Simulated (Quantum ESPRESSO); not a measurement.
# BP, zinc blende or diamond type, strained in the (001) plane: a series in biaxial strain in the plane, part 2 of 6

Wanted: a table for BP, zinc blende or diamond type, strained in the (001) plane against biaxial strain in the plane, and what can be fitted to it.

Quantum ESPRESSO 7.5; plane-wave DFT, PBE, GBRV ultrasoft pseudopotentials.

So far. Step 2 (Relaxing cell and ions of the reference):  The last row is no step: it is a fresh SCF in the final cell with a new plane-wave basis, +0 meV from the row before.

## (3) Variable-cell relaxation, -4 %

What the set-up leaves free in this member is relaxed.

m0.relax.in

```
&control
  prefix = 'm0.relax'
  outdir = './out'
  pseudo_dir = './pseudo'
  nstep = 40
  forc_conv_thr = 0.001
  calculation = 'vc-relax'
/
&system
  ibrav = 0
  nat = 4
  ntyp = 2
  ecutwfc = 50
  ecutrho = 250
  occupations = 'fixed'
/
&electrons
  conv_thr = 1e-10
  mixing_beta = 0.6
  electron_maxstep = 120
/
&ions
/
&cell
  cell_dofree = 'z'
  press_conv_thr = 0.3
/
ATOMIC_SPECIES
  B   10.8100  b_pbe_v1.4.uspp.F.UPF
  P   30.9738  p_pbe_v1.5.uspp.F.UPF
CELL_PARAMETERS angstrom
  3.08626407168000 0.00000000000000 0.00000000000000
  0.00000000000000 3.08626407168000 0.00000000000000
  0.00000000000000 0.00000000000000 4.54592572100000
ATOMIC_POSITIONS crystal
  B   0.000000000000 0.000000000000 0.000000000000
  P   0.500000000000 0.000000000000 0.250000559700
  B   0.500000000000 0.500000000000 0.500000000000
  P   0.000000000000 0.500000000000 0.749999440300
K_POINTS automatic
  8 8 6 0 0 0
```

The run is started by

```bash
OMP_NUM_THREADS=1 mpirun -n 4 pw.x -nk 4 -in m0.relax.in > m0.relax.out
```

The program printed:

```text
[banner, memory and clock lines left out]
Program PWSCF v.7.5 starts
[citation notice left out]

[...]
Message from routine setup:
[...]
bravais-lattice index     =            0
     lattice parameter (alat)  =       5.8322  a.u.
     unit-cell volume          =     292.2033 (a.u.)^3
     number of atoms/cell      =            4
     number of atomic types    =            2
     number of electrons       =        16.00
     number of Kohn-Sham states=            8
     kinetic-energy cutoff     =      50.0000  Ry
     charge density cutoff     =     250.0000  Ry
     scf convergence threshold =      1.0E-10
     mixing beta               =       0.6000
     number of iterations used =            8  plain     mixing
     energy convergence thresh.=      1.0E-04
     force convergence thresh. =      1.0E-03
     press convergence thresh. =      3.0E-01
     Exchange-correlation=  SLA  PW   PBX  PBC
                           (   1   4   3   4   0   0   0)
     nstep                     =           40

[...]
PseudoPot. # 1 for B  read from file:
     ./pseudo/b_pbe_v1.4.uspp.F.UPF
     Pseudo is Ultrasoft + core correction, Zval =  3.0
     Generated by new atomic code, or converted to UPF format
     Using radial grid of  781 points,  4 beta functions with:
                l(1) =   0
                l(2) =   0
                l(3) =   1
                l(4) =   1
     Q(r) pseudized with  8 coefficients,  rinner =    1.100   1.100   1.100

     PseudoPot. # 2 for P  read from file:
     ./pseudo/p_pbe_v1.5.uspp.F.UPF
     Pseudo is Ultrasoft + core correction, Zval =  5.0
     Generated by new atomic code, or converted to UPF format
     Using radial grid of  903 points,  6 beta functions with:
                l(1) =   0
                l(2) =   0
                l(3) =   1
                l(4) =   1
                l(5) =   2
                l(6) =   2
     Q(r) pseudized with  8 coefficients,  rinner =    1.300   1.300   1.300
                                                       1.300   1.300

     atomic species   valence    mass     pseudopotential
     B                 3.00    10.81000     B ( 1.00)
     P                 5.00    30.97380     P ( 1.00)

      8 Sym. Ops. (no inversion) found

[...]
number of k points=    60
[...]
Dense  grid:    19547 G-vectors     FFT dimensions: (  30,  30,  45)

     Smooth grid:    13967 G-vectors     FFT dimensions: (  27,  27,  40)

     Initial potential from superposition of free atoms

     starting charge      15.9991, renormalised to      16.0000
     Starting wfcs are   16 randomized atomic wfcs

     per-process dynamical memory:    25.5 Mb

     Self-consistent Calculation

     iteration #  1     ecut=    50.00 Ry     beta= 0.60
     Davidson diagonalization with overlap
     ethr =  1.00E-02,  avg # of iterations =  2.0

     total energy              =     -43.87943523 Ry
     estimated scf accuracy    <       0.33479524 Ry

     iteration #  2     ecut=    50.00 Ry     beta= 0.60
[...]
total energy              =     -43.92988858 Ry
     estimated scf accuracy    <       0.01365133 Ry

     iteration #  3     ecut=    50.00 Ry     beta= 0.60
[...]
total energy              =     -43.93089588 Ry
     estimated scf accuracy    <       0.00189188 Ry

     iteration #  4     ecut=    50.00 Ry     beta= 0.60
[...]
total energy              =     -43.93150553 Ry
     estimated scf accuracy    <       0.00015762 Ry

     iteration #  5     ecut=    50.00 Ry     beta= 0.60
[...]
total energy              =     -43.93154999 Ry
     estimated scf accuracy    <       0.00035879 Ry

     iteration #  6     ecut=    50.00 Ry     beta= 0.60
[...]
total energy              =     -43.93148853 Ry
     estimated scf accuracy    <       0.00018116 Ry

[...]
iteration # 14     ecut=    50.00 Ry     beta= 0.60
[...]
total energy              =     -43.93150623 Ry
     estimated scf accuracy    <          2.7E-09 Ry

     iteration # 15     ecut=    50.00 Ry     beta= 0.60
[...]
total energy              =     -43.93150623 Ry
     estimated scf accuracy    <          1.6E-10 Ry

     iteration # 16     ecut=    50.00 Ry     beta= 0.60
[...]
total energy              =     -43.93150623 Ry
     estimated scf accuracy    <          4.1E-10 Ry

     iteration # 17     ecut=    50.00 Ry     beta= 0.60
[...]
End of self-consistent calculation

          k = 0.0000 0.0000 0.0000 (  1787 PWs)   bands (ev):

    -5.8687  -0.8997   1.0505   6.1989   6.1989   9.9898  10.4242  10.4242

          k = 0.0000 0.0000 0.1132 (  1755 PWs)   bands (ev):

    -5.7004  -1.8972   2.2580   6.3577   6.3577   9.4453   9.7562   9.7562

[...]
highest occupied level (ev):    10.4242

!    total energy              =     -43.93150623 Ry
     estimated scf accuracy    <          3.3E-11 Ry

     The total energy is the sum of the following terms:
     one-electron contribution =      14.92771104 Ry
     hartree contribution      =       2.39211138 Ry
     xc contribution           =     -18.19622575 Ry
     ewald contribution        =     -43.05510291 Ry

     convergence has been achieved in  17 iterations

     Forces acting on atoms (cartesian axes, Ry/au):

     atom    1 type  1   force =     0.00000000    0.00000000    0.00000000
     atom    2 type  2   force =     0.00000000    0.00000000    0.00000027
     atom    3 type  1   force =     0.00000000    0.00000000    0.00000000
     atom    4 type  2   force =     0.00000000    0.00000000   -0.00000027

     Total force =     0.000000     Total SCF correction =     0.000001
     SCF correction compared to forces is large: reduce conv_thr to get better values

     Computing stress (Cartesian axis) and pressure

          total   stress  (Ry/bohr**3)                   (kbar)     P=      153.69
   0.00132375  -0.00000000   0.00000000          194.73       -0.00        0.00
  -0.00000000   0.00132375   0.00000000           -0.00      194.73        0.00
   0.00000000   0.00000000   0.00048679            0.00        0.00       71.61

     BFGS Geometry Optimization
     Energy error            =      1.7E-03 Ry
     Gradient error          =      2.7E-07 Ry/Bohr
     Cell gradient error     =      7.2E+01 kbar

     number of scf cycles    =   1
     number of bfgs steps    =   0

     enthalpy           new  =     -43.9315062349 Ry

     new trust radius        =       0.0416054581 bohr
     new conv_thr            =            1.0E-10 Ry

     new unit-cell volume =    295.75930 a.u.^3 (    43.82701 Ang^3 )
     density =      3.16625 g/cm^3

CELL_PARAMETERS (angstrom)
   3.086264072   0.000000000   0.000000000
   0.000000000   3.086264072   0.000000000
   0.000000000   0.000000000   4.601248004

ATOMIC_POSITIONS (crystal)
B                0.0000000000        0.0000000000        0.0000000000
P                0.5000000000        0.0000000000        0.2500005908
B                0.5000000000        0.5000000000        0.5000000000
P                0.0000000000        0.5000000000        0.7499994092

[...]
NEW-OLD atomic charge density approx. for the potential
     New effective cutoffs (rho, wfc):  249.77   49.99

     per-process dynamical memory:    46.2 Mb

[...]
!    total energy              =     -43.93261898 Ry
[...]
Total force =     0.000001     Total SCF correction =     0.000000
[...]
number of bfgs steps    =   1
[...]
new trust radius        =       0.0168141358 bohr
[...]
!    total energy              =     -43.93272253 Ry
[...]
Total force =     0.000000     Total SCF correction =     0.000000
[...]
number of bfgs steps    =   2
[...]
new trust radius        =       0.0003431619 bohr
[...]
!    total energy              =     -43.93272257 Ry
[...]
Total force =     0.000000     Total SCF correction =     0.000000
[...]
Self-consistent Calculation

     iteration #  1     ecut=    50.00 Ry     beta= 0.60
     Davidson diagonalization with overlap
     ethr =  1.00E-06,  avg # of iterations = 12.4

     total energy              =     -43.86477117 Ry
     estimated scf accuracy    <       0.36157297 Ry

[...]
iteration # 16     ecut=    50.00 Ry     beta= 0.60
[...]
End of self-consistent calculation

          k = 0.0000 0.0000 0.0000 (  1787 PWs)   bands (ev):

    -5.9513  -1.1869   0.8035   6.1481   6.1481   9.6243  10.2489  10.2489

          k = 0.0000 0.0000 0.1112 (  1792 PWs)   bands (ev):

    -5.7890  -2.1280   1.9543   6.3018   6.3018   9.0701   9.5968   9.5968

[...]
highest occupied level (ev):    10.2489

!    total energy              =     -43.93274023 Ry
     estimated scf accuracy    <          2.8E-13 Ry

     The total energy is the sum of the following terms:
     one-electron contribution =      14.61861273 Ry
     hartree contribution      =       2.41494260 Ry
     xc contribution           =     -18.14585693 Ry
     ewald contribution        =     -42.82043863 Ry

     convergence has been achieved in  16 iterations

     Forces acting on atoms (cartesian axes, Ry/au):

     atom    1 type  1   force =     0.00000000    0.00000000    0.00000000
     atom    2 type  2   force =     0.00000000    0.00000000   -0.00000002
     atom    3 type  1   force =     0.00000000    0.00000000    0.00000000
     atom    4 type  2   force =     0.00000000    0.00000000    0.00000002

     Total force =     0.000000     Total SCF correction =     0.000000
     SCF correction compared to forces is large: reduce conv_thr to get better values

     Computing stress (Cartesian axis) and pressure

          total   stress  (Ry/bohr**3)                   (kbar)     P=      117.34
   0.00119668   0.00000000   0.00000000          176.04        0.00        0.00
   0.00000000   0.00119668   0.00000000            0.00      176.04        0.00
   0.00000000   0.00000000  -0.00000039            0.00        0.00       -0.06

[...]
```

Wall time 19 s (4 MPI ranks of Intel Xeon 6975P-C (Granite Rapids), shared host); peak memory 0.33 GiB; 76 s of CPU time.

Step by step:

| step | energy less that of the first step (eV) | largest force (eV/Å) | volume (Å³) |
| --- | --- | --- | --- |
| 1 | 0.0000 | 0.0000 | 43.30 |
| 2 | -0.0151 | 0.0000 | 43.83 |
| 3 | -0.0165 | 0.0000 | 44.04 |
| 4 | -0.0165 | 0.0000 | 44.05 |
| 5 | -0.0168 | 0.0000 | 44.05 |

| conventional cell, symmetrised | before | after | change |
| --- | --- | --- | --- |
| a (Å) | 3.086 | 3.086 | +0.0 % |
| b (Å) | 3.086 | 3.086 | +0.0 % |
| c (Å) | 4.546 | 4.624 | +1.7 % |
| volume (Å³/atom) | 10.83 | 11.01 | +1.7 % |

Final coordinates:

```xyz
4
Lattice="3.0863 0.0000 0.0000 0.0000 3.0863 0.0000 0.0000 0.0000 4.6242" Properties=species:S:1:pos:R:3 pbc="T T T"
B     0.0000    0.0000    0.0000
P     1.5431    0.0000    1.1561
B     1.5431    1.5431    2.3121
P     0.0000    1.5431    3.4681
```

 The last row is no step: it is a fresh SCF in the final cell with a new plane-wave basis, -0 meV from the row before.

Numbers from this step:

| Item | Value |
| --- | --- |
| free energy | -597.7354 eV |
| valence top, on the run's zero | 10.25 eV |

## (4) SCF with pw.x, -4 %

The self-consistent run of this member.

m0.scf.in

```
&control
  prefix = 'm0.scf'
  outdir = './out'
  pseudo_dir = './pseudo'
  calculation = 'scf'
  tprnfor = .true.
/
&system
  ibrav = 0
  nat = 4
  ntyp = 2
  ecutwfc = 40
  ecutrho = 200
  occupations = 'fixed'
  nbnd = 12
/
&electrons
  conv_thr = 1e-09
  mixing_beta = 0.6
  electron_maxstep = 120
/
ATOMIC_SPECIES
  B   10.8100  b_pbe_v1.4.uspp.F.UPF
  P   30.9738  p_pbe_v1.5.uspp.F.UPF
CELL_PARAMETERS angstrom
  3.08626407200000 0.00000000000000 0.00000000000000
  0.00000000000000 3.08626407200000 0.00000000000000
  0.00000000000000 0.00000000000000 4.62420137800000
ATOMIC_POSITIONS crystal
  B   0.000000000000 0.000000000000 0.000000000000
  P   0.500000000000 0.000000000000 0.250000686200
  B   0.500000000000 0.500000000000 0.500000000000
  P   0.000000000000 0.500000000000 0.749999313800
K_POINTS automatic
  8 8 6 0 0 0
```

The run is started by

```bash
OMP_NUM_THREADS=1 mpirun -n 4 pw.x -nk 4 -in m0.scf.in > m0.scf.out
```

The program printed:

```text
[banner, memory and clock lines left out]
Program PWSCF v.7.5 starts
[citation notice left out]

[...]
Message from routine setup:
[...]
bravais-lattice index     =            0
     lattice parameter (alat)  =       5.8322  a.u.
     unit-cell volume          =     297.2347 (a.u.)^3
     number of atoms/cell      =            4
     number of atomic types    =            2
     number of electrons       =        16.00
     number of Kohn-Sham states=           12
     kinetic-energy cutoff     =      40.0000  Ry
     charge density cutoff     =     200.0000  Ry
     scf convergence threshold =      1.0E-09
     mixing beta               =       0.6000
     number of iterations used =            8  plain     mixing
     Exchange-correlation=  SLA  PW   PBX  PBC
                           (   1   4   3   4   0   0   0)

[...]
PseudoPot. # 1 for B  read from file:
     ./pseudo/b_pbe_v1.4.uspp.F.UPF
     Pseudo is Ultrasoft + core correction, Zval =  3.0
     Generated by new atomic code, or converted to UPF format
     Using radial grid of  781 points,  4 beta functions with:
                l(1) =   0
                l(2) =   0
                l(3) =   1
                l(4) =   1
     Q(r) pseudized with  8 coefficients,  rinner =    1.100   1.100   1.100

     PseudoPot. # 2 for P  read from file:
     ./pseudo/p_pbe_v1.5.uspp.F.UPF
     Pseudo is Ultrasoft + core correction, Zval =  5.0
     Generated by new atomic code, or converted to UPF format
     Using radial grid of  903 points,  6 beta functions with:
                l(1) =   0
                l(2) =   0
                l(3) =   1
                l(4) =   1
                l(5) =   2
                l(6) =   2
     Q(r) pseudized with  8 coefficients,  rinner =    1.300   1.300   1.300
                                                       1.300   1.300

     atomic species   valence    mass     pseudopotential
     B                 3.00    10.81000     B ( 1.00)
     P                 5.00    30.97380     P ( 1.00)

      8 Sym. Ops. (no inversion) found

[...]
number of k points=    60
[...]
Dense  grid:    14207 G-vectors     FFT dimensions: (  27,  27,  40)

     Smooth grid:    10207 G-vectors     FFT dimensions: (  24,  24,  36)

     Initial potential from superposition of free atoms

     starting charge      15.9991, renormalised to      16.0000
     Starting wfcs are   16 randomized atomic wfcs

     per-process dynamical memory:    19.9 Mb

     Self-consistent Calculation

     iteration #  1     ecut=    40.00 Ry     beta= 0.60
     Davidson diagonalization with overlap
     ethr =  1.00E-02,  avg # of iterations =  3.7

     total energy              =     -43.86702455 Ry
     estimated scf accuracy    <       0.35013524 Ry

     iteration #  2     ecut=    40.00 Ry     beta= 0.60
[...]
total energy              =     -43.92944545 Ry
     estimated scf accuracy    <       0.02562670 Ry

     iteration #  3     ecut=    40.00 Ry     beta= 0.60
[...]
total energy              =     -43.93213488 Ry
     estimated scf accuracy    <       0.00183293 Ry

     iteration #  4     ecut=    40.00 Ry     beta= 0.60
[...]
total energy              =     -43.93241634 Ry
     estimated scf accuracy    <       0.00019375 Ry

     iteration #  5     ecut=    40.00 Ry     beta= 0.60
[...]
total energy              =     -43.93255292 Ry
     estimated scf accuracy    <       0.00002792 Ry

     iteration #  6     ecut=    40.00 Ry     beta= 0.60
[...]
total energy              =     -43.93256028 Ry
     estimated scf accuracy    <       0.00000044 Ry

     iteration #  7     ecut=    40.00 Ry     beta= 0.60
[...]
total energy              =     -43.93256073 Ry
     estimated scf accuracy    <       0.00000046 Ry

     iteration #  8     ecut=    40.00 Ry     beta= 0.60
[...]
total energy              =     -43.93256083 Ry
     estimated scf accuracy    <          2.6E-09 Ry

     iteration #  9     ecut=    40.00 Ry     beta= 0.60
[...]
End of self-consistent calculation

          k = 0.0000 0.0000 0.0000 (  1277 PWs)   bands (ev):

    -5.9510  -1.1867   0.8038   6.1484   6.1484   9.6247  10.2494  10.2494
    11.7058  12.2334  13.4603  13.4603

          k = 0.0000 0.0000 0.1112 (  1265 PWs)   bands (ev):

    -5.7887  -2.1277   1.9547   6.3020   6.3020   9.0706   9.5972   9.5972
    11.6925  12.6251  13.4737  14.3224

[...]
highest occupied, lowest unoccupied level (ev):    10.2494   11.0131

!    total energy              =     -43.93256084 Ry
     estimated scf accuracy    <          8.0E-11 Ry

     The total energy is the sum of the following terms:
     one-electron contribution =      14.61915347 Ry
     hartree contribution      =       2.41480490 Ry
     xc contribution           =     -18.14608057 Ry
     ewald contribution        =     -42.82043863 Ry

     convergence has been achieved in   9 iterations

     Forces acting on atoms (cartesian axes, Ry/au):

     atom    1 type  1   force =     0.00000000    0.00000000    0.00000000
     atom    2 type  2   force =     0.00000000    0.00000000   -0.00000307
     atom    3 type  1   force =     0.00000000    0.00000000    0.00000000
     atom    4 type  2   force =     0.00000000    0.00000000    0.00000307

     Total force =     0.000004     Total SCF correction =     0.000007
     SCF correction compared to forces is large: reduce conv_thr to get better values

[...]
```

Elapsed: 4 s, on 4 MPI ranks; peak memory 0.28 GiB.

Read from the output:

| Quantity | Value |
| --- | --- |
| free energy | -597.7329 eV |
| conduction bottom, on the run's zero | 11.01 eV |
| gap by band count | 0.7638 eV |

(Continued in part 3 of 6.)

[Logs are printed without paths, hosts, clocks, repeated set-up lines and the standing remarks that a program may print on its own settings, such as how far it seeks lower states.]

[Hosts, paths, dates, database ids (printed as entryN), source tags and the programs' standing remarks are cut or masked in the printed files.]

[Maps of the electrostatic potential energy from the unnamed code leave out the sawtooth potential of an applied field or a dipole correction, so their vacuum need not be flat; planar profiles and work functions include it.]
